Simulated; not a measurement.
SrCaF4 on the sites of the fluorite structure (relaxed group R-3m), relaxed with r2SCAN in a plane-wave code: the symmetry is R-3m (No. 166, trigonal); a = 3.979 Å, c = 19.409 Å in the conventional setting, 14.78 Å³ an atom. Around Sr lie 8 F at 2.47–2.51 Å; around F lie 3 Ca at 2.41 Å and 1 Sr at 2.51 Å; around F lie 1 Ca at 2.34 Å and 3 Sr at 2.47 Å; around Ca lie 8 F at 2.34–2.41 Å. The primitive cell holds 6 atoms in 88.70 Å³. Values at 0 K without nuclear motion; spin polarisation is off, and the phase may be a hypothetical one.

Computed values: HSE06 (4×4×4) gives a least gap of 9.04 eV and a least direct gap of 9.24 eV. r2SCAN's ε∞ is 2.18. PBEsol's static dielectric constant, on its own cell and averaged over directions, is 8.2.

Task: At what wavelength does absorption set in by HSE06, excitons left aside?

Result: λ = 1239.84 eV nm/E: 137 nm for the least gap, where it needs phonons and is weak, and 134 nm for direct transitions. That lies in the ultraviolet, so by this gap the crystal is transparent to visible light.

Task: What refractive index and reflectivity at normal incidence follow, below the gap and above the phonons?

Result: n = √2.18 = 1.476; R = ((n − 1)/(n + 1))² = (0.476/2.476)² = 3.7 % a face.

Task: As a gate dielectric 2 nm thick, what equivalent oxide thickness and capacitance would it have, with 3.9 for amorphous SiO₂?

Result: EOT = t × 3.9/κ = 2 × 3.9/8.2 = 0.95 nm; C/A = ε₀κ/t = 8.854 × 8.2/2 = 36.3 fF/µm². This takes the ideal crystal's mean κ, without interface layers; the tensor is anisotropic (7.5, 8.6, 8.6), so an oriented film differs.

For a response run the program warns that the ground state's bands aren't all converged, so ε∞ carries an extra error.

Cost: 7 timed runs behind this took 6 to 46 s of wall time each (median 26 s), on 2 threads of AMD EPYC 7R13 (Zen 3), plus one NVIDIA H100 GPU for 3 of the runs. For example: PBE band structure, 6 s on 2 threads; PBE relaxation, 14 s on 2 threads; r2SCAN relaxation, 26 s on 2 threads; HSE06 single point, 45 s on one NVIDIA H100 GPU, with 2 threads. Each time covers all that its run computed. The hosts were shared with other jobs. The program was a development build.
